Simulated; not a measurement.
input.yaml

```yaml
crystal:
  lattice:
    - [2.568112317, 0.0, 0.0]
    - [-1.2840561585, 2.2240505063, 0.0]
    - [0.0, 0.0, 8.2469592898]
  atoms:
    - { symbol: Ru, position: [0.0, 0.0, 1.0] }
    - { symbol: Ru, position: [1.0, 0.0, 0.5] }
    - { symbol: Ru, position: [0.3333333333, 0.6666666667, 0.25] }
    - { symbol: Ru, position: [0.6666666667, 0.3333333333, 0.75] }
hamiltonian:
  xc: pbesol
  pseudopotentials:
    kind: paw
    paw:
      Ru: "pseudopotentials/Ru.paw"
basis:
  ecutwfc: 420
  fft_grid_basis: typed
kpoints:
  mp_grid: { grid: [15, 15, 4], shift: [0, 0, 0] }
magnetization:
  spin_polarized: false
scf:
  occupations: { method: fermi_dirac, width: 0.1 }
  lower_state_search: "off"
output:
  stress: true
```

and its output:

```
Warning: the record states the generating functional pbe (its physics header spells it `PBE`), which answers neither for hamiltonian.xc's functional nor for the pbesol family's — results may be inconsistent (PPs are generated against a specific XC)
Engine: dft, aarch64-unknown-linux-gnu
Pseudopotentials: kind: paw
Pseudopotential: Ru, paw, valence charge 16, recommended cutoff 420 eV (normal) 
Functional definition: PBEsol
  exchange = pbesol_x
  correlation = pbesol_c
Crystal: 4 atoms, lattice volume = 47.103 Å³
Basis set: ecut = 420 eV, 945 PW (Γ)
Bands: 39, of which v1, the nominal top of the filled ones, is band 32 counted from 1 (31 counted from 0)
Symmetry: 24 space group operations
Space group: P63/mmc (ITA 194), of the structure as read, at distance tolerance 3.6e-5 Å
k-points: 81 of 900
Non-local potential: Ru, projectors of the file, l = 0: 3, l = 1: 2, l = 2: 2, l = 3: 1
PAW form: soft (Blöchl's): semilocal exchange-correlation on the pseudo side does not see the compensation charge
PAW frozen core: Ru, regenerated for the run's functional, and the local potential with it (the file was generated under x = pbe(κ = 0.804, μ = 0.2195149727645171), c = pbe(β = 0.06672455060314922))
PAW one-centre angular grid: Ru, 590 points (default); XC on 64 Gauss nodes
Initial density: superposition of atomic densities (neutral atoms: chi_scale 0, normalization atom), corrected by the library's trained network
Initial wavefunctions: pseudopotential atomic-orbital guess
Functional: x = pbesol(κ = 0.804, μ = 0.12345679012345678), c = pbesol(β = 0.046)
SCF iter   1: F=—  HF=-23264.728147 eV  |F-HF|=—  |Δ(HF+E_count)|=         —  Δρ=1.43e-2  dr2=6.76e-2  ethr=1.77e-3  ⟨swp⟩=6.0  Hψ=12300  notcnv=0
SCF iter   2: F=—  HF=-23264.712760 eV  |F-HF|=—  |Δ(HF+E_count)|=   1.54e-2  Δρ=6.85e-3  dr2=1.45e-2  ethr=1.06e-4  ⟨swp⟩=2.0  Hψ=5331  notcnv=0
SCF iter   3: F=—  HF=-23264.710296 eV  |F-HF|=—  |Δ(HF+E_count)|=   2.46e-3  Δρ=9.93e-4  dr2=1.57e-4  ethr=2.27e-5  ⟨swp⟩=2.0  Hψ=4758  notcnv=0
SCF iter   4: F=—  HF=-23264.710385 eV  |F-HF|=—  |Δ(HF+E_count)|=   8.87e-5  Δρ=1.11e-4  dr2=4.96e-6  ethr=2.46e-7  ⟨swp⟩=2.5  Hψ=5573  notcnv=0
SCF iter   5: F=—  HF=-23264.710391 eV  |F-HF|=—  |Δ(HF+E_count)|=   5.83e-6  Δρ=3.13e-5  dr2=4.81e-7  ethr=7.76e-9  ⟨swp⟩=2.0  Hψ=5790  notcnv=0
SCF iter   6: F=—  HF=-23264.710391 eV  |F-HF|=—  |Δ(HF+E_count)|=   4.86e-8  Δρ=1.20e-5  dr2=1.05e-7  ethr=1.56e-10  ⟨swp⟩=4.0  Hψ=10281  notcnv=0
SCF iter   7: F=-23264.710391 eV  HF=-23264.710391 eV  |F-HF|=4.57e-9  |Δ(HF+E_count)|=   9.78e-9  Δρ=2.27e-6  dr2=5.18e-9  ethr=1.56e-10  ⟨swp⟩=3.7  Hψ=8974  notcnv=0
SCF 1 converged in 7 iterations: F = -23264.710391 eV  dr2 = 5.18e-9
SCF converged after 7 iterations
Free energy (F): -23264.710391 eV
Harris-Foulkes:  -23264.710391 eV  (|F-HF|=4.57e-9)
Internal energy: -23264.600512 eV  (E = F + TS)
E sigma→0 (E₀):  -23264.655452 eV
Entropy (-TS):   -0.109879 eV (-27.470 meV/atom)
Fermi energy:    27.748724 eV
--- Per-component energies (eV) ---
  E_band       = 33.128654
  E_kinetic    = 2085.615246
  E_local      = -4439.459017  (includes V_loc(G=0)·N_el)
  E_nonlocal   = 1383.346567
  E_hartree    = 1432.555085
  E_xc         = -768.245629
  E_vxc        = -968.499857  (∫ρ·V_xc dr)
  E_paw        = -13600.267816  (= ΣΔE_a)
  E_vpaw       = -892.983305  (= ΣTr[D̂ρ^β])
  E_aug_tail   = -0.000750  (compensation charges beyond the density's cutoff)
  E_ewald      = -9359.157382
  E_core_change = 1.013184  (= ΣΔE_core)
  E_smearing   = -0.109879  (= −TS)
  E_closure    = -0.000000  (closes the sum)
  Σ components = -23264.710391   (vs F -23264.710391, Δ=0.00e0)
--- Stress (GPa, compression-positive) ---
       57.585958       0.000000       0.000000
       -0.000000      57.585958       0.000000
        0.000000       0.000000      61.459141
  P = ⅓ Tr σ = 58.8770 GPa (588.770 kbar)
```

Launched by

```sh
dft run input.yaml --threads 2 --pin off --max-ram 5120MiB --backend cpu --events-out ev --progress --plain --runs-dir out
```

On 2 threads of Arm Neoverse V1 (shared host) this took about 3.9 s of wall time and 7.6 s of CPU time.
